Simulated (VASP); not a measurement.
# SiGe in VASP: a series of runs

Runs on SiGe. Level: PBE+D3(BJ). Tasks: single point.

Everything below comes from runs of VASP 6.6.1. Logs are shortened: lines on timing, memory, paths and dates and some standing lists are left out, and cuts for length are marked.

## (1) Starting point

The cell holds a slab with vacuum, 4 atoms: a = 3.921 Å, b = 3.921 Å, c = 18.676 Å, α = 90.00°, β = 90.00°, γ = 120.00°.

The cell was built by a generator and needn't be a form met in nature.

## (2) Single point, PBE+D3(BJ) (upper layer slid by (1/6, 4/6) of the cell)

File INCAR:

```
PREC     = Accurate       # precision mode
ENCUT    = 520            # plane-wave cutoff, eV
EDIFF    = 1E-6           # SCF threshold, eV
ISMEAR   = 0              # smearing method
SIGMA    = 0.1            # smearing width, eV
LREAL    = F              # projectors in reciprocal space
LASPH    = T              # aspherical terms in the spheres
NELM     = 100            # most SCF steps
ALGO     = Fast           # electronic algorithm
ISIF     = 2              # what is computed and relaxed
LWAVE    = F              # write WAVECAR
LCHARG   = T              # write CHGCAR
LDIPOL   = T            
IDIPOL   = 3            
DIPOL    = 0.5 0.5 0.380
GGA      = PE             # functional
IVDW     = 12             # dispersion correction
LELF     = T              # ELF
LVHAR    = T            
LVACPOTAV= T            
NBANDS   = 26             # bands
```

File KPOINTS:

```
regular mesh
0
Gamma
  9 9 1
```

File POSCAR:

```
SiGe
1.0
    3.9206516688      0.0000000000      0.0000000000
   -1.9603258344      3.3953839446      0.0000000000
    0.0000000000      0.0000000000     18.6760188852
Si Ge
2 2
Direct
    0.3333333333      0.6666666667      0.2724354411
    0.1666666667      1.6666666667      0.5180985811
    0.6666666667      0.3333333333      0.2409507094
    0.5000000000      1.3333333333      0.4866138495
```

Potentials or basis: VASP PAW PBE potentials, release 64 (Si, Ge_d).

Started as:

```sh
$ cat potpaw_PBE.64/Si/POTCAR potpaw_PBE.64/Ge_d/POTCAR > POTCAR
$ mpirun -np 1 vasp_std > vasp.out
```

OUTCAR:

```text
PREC = Accurate
   ENCUT = 520
   EDIFF = 1E-6
   ISMEAR = 0
   LREAL = F
   LASPH = T
   NELM = 100
   ISIF = 2
   GGA = PE
   IVDW = 12
 IVDW          = 12

 ion  position               nearest neighbor table
   1  0.333  0.667  0.272-   3 2.34   3 2.34   3 2.34
   2  0.167  0.667  0.518-   4 2.34   4 2.34   4 2.34
   3  0.667  0.333  0.241-   1 2.34   1 2.34   1 2.34
   4  0.500  0.333  0.487-   2 2.34   2 2.34   2 2.34

  LATTYP: Found a hexagonal cell.
 ALAT       =     3.9206516688
 C/A-ratio  =     4.7634986382

  Lattice vectors:

 A1 = (   3.9206516688,   0.0000000000,   0.0000000000)
 A2 = (  -1.9603258344,   3.3953839446,   0.0000000000)
 A3 = (   0.0000000000,   0.0000000000,  18.6760188852)

Analysis of symmetry for initial positions (statically):
=====================================================================
 Subroutine PRICEL returns:
 Original cell was already a primitive cell.

 Routine SETGRP: Setting up the symmetry group for a
 hexagonal supercell.

 Subroutine GETGRP returns: Found  1 space group operations
 (whereof  1 operations were pure point group operations)
 out of a pool of 24 trial point group operations.

The static configuration has the point symmetry C_1 .

Analysis of symmetry for dynamics (positions and initial velocities):
=====================================================================
 Subroutine PRICEL returns:
 Original cell was already a primitive cell.

 Routine SETGRP: Setting up the symmetry group for a
 hexagonal supercell.

 Subroutine GETGRP returns: Found  1 space group operations
 (whereof  1 operations were pure point group operations)
 out of a pool of 24 trial point group operations.

The dynamic configuration has the point symmetry C_1 .

 Subroutine INISYM returns: Found  1 space group operations
 (whereof  1 operations are pure point group operations),
 and found     1 'primitive' translations

----------------------------------------------------------------------------------------

                                     Primitive cell

  volume of cell :     248.6174

  direct lattice vectors                    reciprocal lattice vectors
     3.920651669  0.000000000  0.000000000     0.255059639  0.147258751  0.000000000
    -1.960325834  3.395383945  0.000000000     0.000000000  0.294517503  0.000000000
     0.000000000  0.000000000 18.676018885     0.000000000  0.000000000  0.053544602

  length of vectors
     3.920651669  3.920651669 18.676018885     0.294517503  0.294517503  0.053544602

  position of ions in fractional coordinates (direct lattice)
     0.333333333  0.666666667  0.272435441
     0.166666667  0.666666667  0.518098581
     0.666666667  0.333333333  0.240950709
     0.500000000  0.333333333  0.486613850

  ion indices of the primitive-cell ions
   primitive index   ion index
                 1           1
                 2           2
                 3           3
                 4           4

----------------------------------------------------------------------------------------

 KPOINTS: regular mesh

Automatic generation of k-mesh.
 Grid dimensions read from file:
 generate k-points for:    9    9    1

 Generating k-lattice:

  Cartesian coordinates                     Fractional coordinates (reciprocal lattice)
     0.028339960  0.016362083  0.000000000     0.111111111  0.000000000  0.000000000
     0.000000000  0.032724167  0.000000000     0.000000000  0.111111111  0.000000000
     0.000000000  0.000000000  0.053544602     0.000000000  0.000000000  1.000000000

  Length of vectors
     0.032724167  0.032724167  0.053544602

  Shift w.r.t. Gamma in fractional coordinates (k-lattice)
     0.000000000  0.000000000  0.000000000

 Subroutine IBZKPT returns following result:
 ===========================================

 Found     41 irreducible k-points:

 Following reciprocal coordinates:
            Coordinates               Weight
  0.000000  0.000000  0.000000      1.000000
  0.111111  0.000000  0.000000      2.000000
  0.000000  0.111111  0.000000      2.000000
 -0.111111  0.111111  0.000000      2.000000
  0.222222 -0.000000  0.000000      2.000000
  0.000000  0.222222  0.000000      2.000000
[... 16 lines left out ...]
  0.333333  0.111111  0.000000      2.000000
 -0.111111  0.444444  0.000000      2.000000
 [... further k-points ...]
   k-points           NKPTS =     41   k-points in BZ     NKDIM =     41   number of bands    NBANDS=     26
   number of dos      NEDOS =    301   number of ions     NIONS =      4
   total plane-waves  NPLWV = 126000
   dimension x,y,z NGX =    30 NGY =   30 NGZ =  140
   dimension x,y,z NGXF=    60 NGYF=   60 NGZF=  280
   ions per type =               2   2
   NGX,Y,Z   is equivalent  to a cutoff of  12.72, 12.72, 12.46 a.u.
   NGXF,Y,Z  is equivalent  to a cutoff of  25.44, 25.44, 24.92 a.u.
 SYSTEM =  unknown system
   PREC   = accura    normal or accurate (medium, high low for compatibility)
   ISTART =      0    job   : 0-new  1-cont  2-samecut
   ICHARG =      2    charge: 1-file 2-atom 10-const
   ISPIN  =      1    spin polarized calculation?
   LNONCOLLINEAR =      F non collinear calculations
   LSORBIT =      F    spin-orbit coupling
   LASPH  =      T    aspherical Exc in radial PAW
   ENCUT  =  520.0 eV  38.22 Ry    6.18 a.u.   7.29  7.29 34.73*2*pi/ulx,y,z
   NELM   =    100;   NELMIN=  2; NELMDL= -5     # of ELM steps
   EDIFF  = 0.1E-05   stopping-criterion for ELM
   LREAL  =      F    real-space projection
   EDIFFG = 0.1E-04   stopping-criterion for IOM
   NSW    =      0    number of steps for IOM
   IBRION =     -1    ionic relax: 0-MD 1-quasi-New 2-CG
   NFREE  =      0    steps in history (QN), initial steepest desc. (CG)
   ISIF   =      2    stress and relaxation
   ISYM   =      2    0-nonsym 1-usesym 2-fastsym
   POTIM  = 0.5000    time-step for ionic-motion
   TEBEG  =    0.0;   TEEND  =   0.0 temperature during run
   PSTRESS=    0.0 pullay stress
   NELECT =      36.0000    total number of electrons
   NUPDOWN=      -1.0000    fix difference up-down
   EMIN   =  10.00;   EMAX   =-10.00  energy-range for DOS
   EFERMI =   0.00;   METHOD = LEGACY
   ISMEAR =     0;   SIGMA  =   0.10  broadening in eV -4-tet -1-fermi 0-gaus
   EFERMI_NEDOS =   21; number of points for ismear=-14 and -15
   IALGO  =     68    algorithm
   IMIX   =      4    mixing-type and parameters
     AMIX     =   0.40;   BMIX     =  1.00
     AMIX_MAG =   1.60;   BMIX_MAG =  1.00
  volume/ion in A,a.u.               =      62.15       419.44
  Fermi-wavevector in a.u.,A,eV,Ry     =   0.859670  1.624541 10.055151  0.739033
  Thomas-Fermi vector in A             =   1.977060
   LORBIT       =      0    0 simple, 1 ext, 2 COOP (PROOUT), +10 PAW based schemes
   GGA     = PE    functional components
   LHFCALC =     F    Hartree Fock is set to
   AEXX    =    0.0000 exact exchange contribution
   IVDW    =    12    specifies the selected vdW correction
   LEPSILON=     F    determine dielectric tensor
   LRPA    =     F    only Hartree local field effects (RPA)
 non-spin polarized calculation
 RMM-DIIS sequential band-by-band and
 Gauss-broadening in eV      SIGMA  =   0.10
  energy-cutoff  :      520.00
  volume of cell :      248.62
 maximum number of plane-waves:      6747
 NGX is ok and might be reduce to    30
   NGX = 15   NGY = 15   NGZ = 69

 dipolmoment           0.000000      0.000000     -0.000002 electrons x Angstroem

 number of electron      36.0000010 magnetization

 dipolmoment           0.000000      0.000000      0.009940 electrons x Angstroem

 Free energy of the ion-electron system (eV)
  ---------------------------------------------------
  ext. energy  EPLUGINS =         0.00000000
  ---------------------------------------------------
  free energy    TOTEN  =       -17.55539522 eV

  energy without entropy =      -17.55538498  energy(sigma->0) =      -17.55539010

 E-fermi :  -1.1713     XC(G=0):  -4.3413

 val. band max:       -1.4084081299   @ k =   0.3333   0.3333   0.0000
 cond. band min:      -0.9313619257   @ k =   0.3333   0.3333   0.0000
 fundamental gap:      0.4770462042
 Fermi energy:        -1.1713268101

 k-point     1 :       0.0000    0.0000    0.0000
  band No.  band energies     occupation
      1     -25.5709      2.00000
      2     -25.5594      2.00000
      3     -25.5401      2.00000
      4     -25.5396      2.00000
      5     -25.5267      2.00000
      6     -25.5264      2.00000
[... 18 lines left out ...]
     25       2.3814      0.00000
     26       2.4061      0.00000

 k-point     2 :       0.1111    0.0000    0.0000
  band No.  band energies     occupation
      1     -25.5702      2.00000
      2     -25.5587      2.00000
      3     -25.5405      2.00000
      4     -25.5396      2.00000
      5     -25.5269      2.00000
      6     -25.5266      2.00000
[... 18 lines left out ...]
     25       2.8665      0.00000
     26       2.9054      0.00000

 k-point     3 :       0.0000    0.1111    0.0000
  band No.  band energies     occupation
      1     -25.5702      2.00000
      2     -25.5587      2.00000
      3     -25.5405      2.00000
      4     -25.5397      2.00000
      5     -25.5270      2.00000
      6     -25.5265      2.00000
[... 18 lines left out ...]
     25       2.8635      0.00000
     26       2.9097      0.00000

 k-point     4 :      -0.1111    0.1111    0.0000
  band No.  band energies     occupation
      1     -25.5702      2.00000
      2     -25.5587      2.00000
      3     -25.5401      2.00000
      4     -25.5400      2.00000
      5     -25.5272      2.00000
      6     -25.5264      2.00000
[... 18 lines left out ...]
     25       2.8432      0.00000
     26       2.9288      0.00000
[... 496 lines left out ...]
      1     -25.5669      2.00000
      2     -25.5554      2.00000
      3     -25.5423      2.00000
      4     -25.5399      2.00000
      5     -25.5289      2.00000
      6     -25.5268      2.00000
[... 18 lines left out ...]
     25       3.9144      0.00000
     26       3.9863      0.00000

 k-point    23 :       0.3333    0.1111    0.0000
  band No.  band energies     occupation
      1     -25.5651      2.00000
      2     -25.5536      2.00000
      3     -25.5435      2.00000
      4     -25.5399      2.00000
      5     -25.5299      2.00000
      6     -25.5271      2.00000
[... 18 lines left out ...]
     25       4.6304      0.00000
     26       5.1637      0.00000

 k-point    24 :      -0.1111    0.4444    0.0000
  band No.  band energies     occupation
      1     -25.5651      2.00000
      2     -25.5536      2.00000
      3     -25.5433      2.00000
      4     -25.5401      2.00000
      5     -25.5300      2.00000
      6     -25.5269      2.00000
[... 18 lines left out ...]
     25       4.6868      0.00000
     26       5.0263      0.00000

 [... further k-points ...]

------------------------ aborting loop because EDIFF is reached ----------------------------------------

 Edisp (eV)   -0.87366

 E8    (eV) :    -0.3853

  FORCE on cell =-STRESS in cart. coord.  units (eV):
  Direction    XX          YY          ZZ          XY          YZ          ZX
  --------------------------------------------------------------------------------------
  -------------------------------------------------------------------------------------
  Total      -0.20125    -0.22102    -0.59942     0.00865     0.03813    -0.11875
  in kB      -1.29689    -1.42435    -3.86287     0.05575     0.24574    -0.76524
  external pressure =       -2.19 kB  Pullay stress =        0.00 kB

 VOLUME and BASIS-vectors are now :
 -----------------------------------------------------------------------------
  energy-cutoff  :      520.00
  volume of cell :      248.62
      direct lattice vectors                 reciprocal lattice vectors
     3.920651669  0.000000000  0.000000000     0.255059639  0.147258751  0.000000000
    -1.960325834  3.395383945  0.000000000     0.000000000  0.294517503  0.000000000
     0.000000000  0.000000000 18.676018885     0.000000000  0.000000000  0.053544602

 POSITION                                       TOTAL-FORCE (eV/Angst)
 -----------------------------------------------------------------------------------
     -0.00000      2.26359      5.08801         0.012189     -0.009952      0.110056
     -0.65344      2.26359      9.67602        -0.008997     -0.001452     -0.028818
      1.96033      1.13179      4.50000         0.014085      0.000190      0.023462
      1.30688      1.13179      9.08801        -0.017277      0.011214     -0.104700
 -----------------------------------------------------------------------------------
    total drift:                               -0.000045     -0.000025      0.002635

  FREE ENERGIE OF THE ION-ELECTRON SYSTEM (eV)
  ---------------------------------------------------
  free  energy   TOTEN  =       -18.4290579452 eV

  energy  without entropy=      -18.4290477014  energy(sigma->0) =      -18.42905282

 vacuum level on the upper side and lower side of the slab         3.461         3.326
```

It took 8.9 min on 1 thread of Intel Xeon Platinum 8259CL at 2.50GHz (Skylake/Cascade Lake), shared host; peak memory 0.49 GiB.

Results:

- Free energy: -18.4291 eV
- Largest force: 0.111 eV/Å
- Band gap on the k mesh: 0.48 eV, direct
- Dispersion energy per atom: -0.218 eV
- Ionisation potential of the upper face: 4.87 eV

Forces on the atoms (eV/Å):
```
Si   0.012 -0.010  0.110
Si  -0.009 -0.001 -0.029
Ge   0.014  0.000  0.023
Ge  -0.017  0.011 -0.105
```

## (3) Single point, PBE+D3(BJ)

File INCAR:

```
PREC = Accurate ; ENCUT = 520
EDIFF = 1E-6 ; ISMEAR = 0
SIGMA = 0.1 ; LREAL = False
LASPH = True ; NELM = 100
ALGO = Normal ; ISIF = 2
LWAVE = False ; LCHARG = False
LDIPOL = True ; IDIPOL = 3
DIPOL = 0.5 0.5 0.380 ; GGA = PE
IVDW = 12 ; NBANDS = 26
```

KPOINTS is that of step 2.

File POSCAR:

```
SiGe
1.0
    3.9206516688      0.0000000000      0.0000000000
   -1.9603258344      3.3953839446      0.0000000000
    0.0000000000      0.0000000000     18.6760188852
Si Ge
2 2
Direct
    0.3333333333      0.6666666667      0.2724354411
    0.0000000000      1.0000000000      0.5180985811
    0.6666666667      0.3333333333      0.2409507094
    0.3333333333      0.6666666667      0.4866138495
```

Potentials or basis: VASP PAW PBE potentials, release 64 (Si, Ge_d).

Started as:

```sh
$ cat potpaw_PBE.64/Si/POTCAR potpaw_PBE.64/Ge_d/POTCAR > POTCAR
$ mpirun -np 1 vasp_std > vasp.out
```

Run time: 2.2 min. Hardware: 1 thread of Intel Xeon Platinum 8259CL at 2.50GHz (Skylake/Cascade Lake), shared host; peak memory 0.37 GiB.

The run converged. Its results:

```
Free energy                : -18.4832 eV
Largest force              : 0.229 eV/Å
Band gap on the k mesh     : 0.02 eV, direct
Dispersion energy per atom : -0.218 eV
```

Forces on the atoms (eV/Å):
```
Si   0.000  0.000  0.229
Si   0.000  0.000 -0.038
Ge   0.000  0.000  0.032
Ge   0.000  0.000 -0.223
```

Levels at points of the mesh, in eV from the valence-band top:
| k point | band 15 | band 16 | band 17 | band 18 | band 19 | band 20 | band 21 | band 22 |
| --- | --- | --- | --- | --- | --- | --- | --- | --- |
| (0.00, 0.00, 0.00) | -0.80 | -0.80 | -0.76 | -0.76 | 1.27 | 1.32 | 2.07 | 3.44 |
